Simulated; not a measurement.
Two free-standing sheets computed with a PAW code: LiH (honeycomb monolayer, relaxed with r2SCAN, a = 3.088 Å); ZnF2 (2H monolayer, relaxed with r2SCAN, a = 2.944 Å). These are one-electron levels of isolated sheets against the vacuum level; interface dipoles and quasiparticle corrections are left out. The cells were built from prototypes, so some may not be known phases; spin polarisation is off.

```
 level  LiH valence top (eV)  LiH conduction bottom (eV)  ZnF2 valence top (eV)  ZnF2 conduction bottom (eV)
r2SCAN                 -5.58                       -1.55                 -10.42                        -5.86
 HSE06                 -6.10                       -1.62                 -11.61                        -5.50
  PBE0                 -6.50                       -1.29                 -12.03                        -5.16
```

**Work out the band offsets of the pair with HSE06.** Valence offset: -6.10 − (-11.61) = 5.51 eV, with LiH on top. Conduction offset: |-1.62 − (-5.50)| = 3.88 eV, with ZnF2 lower.

**Which type of alignment is that, and where do carriers collect?** Type II: holes collect in LiH and electrons in ZnF2, across an interlayer gap of -5.50 − (-6.10) = 0.60 eV. The levels disagree: r2SCAN type III, HSE06 type II, PBE0 type II.

**What is the lattice mismatch?** (2.944 − 3.088)/3.088 = -4.7 %, so a stack forms a moiré pattern or strains both layers.

**Do the edges of LiH straddle the water redox levels at pH 0, −4.44 and −5.67 eV?** The conduction bottom, -1.62 eV, lies 2.82 eV above H⁺/H₂, and the valence top, -6.10 eV, 0.43 eV below O₂/H₂O: yes, before overpotentials and solvation.

The meshes of the hybrids are coarse, so their gaps aren't converged to the digits shown.

Timing: 12 timed runs behind this (inputs of 2 to 3 atoms) took 2.1 s to 3.2 min of wall time each (median 6.9 s), on 2 to 4 threads of AMD EPYC 7R13 (Zen 3) or Arm Neoverse N1, plus one NVIDIA H100 GPU for 4 of the runs. Of these: PBE band structure (2 runs), 2.1 to 6.5 s each on 2 to 4 threads; HSE06 single point (2 runs), 7.3 s to 3.2 min each on 2 to 4 threads, plus one NVIDIA H100 GPU for one of the runs. This isn't a like-for-like benchmark. The hosts were shared, so the times are rough. The program was a development build.
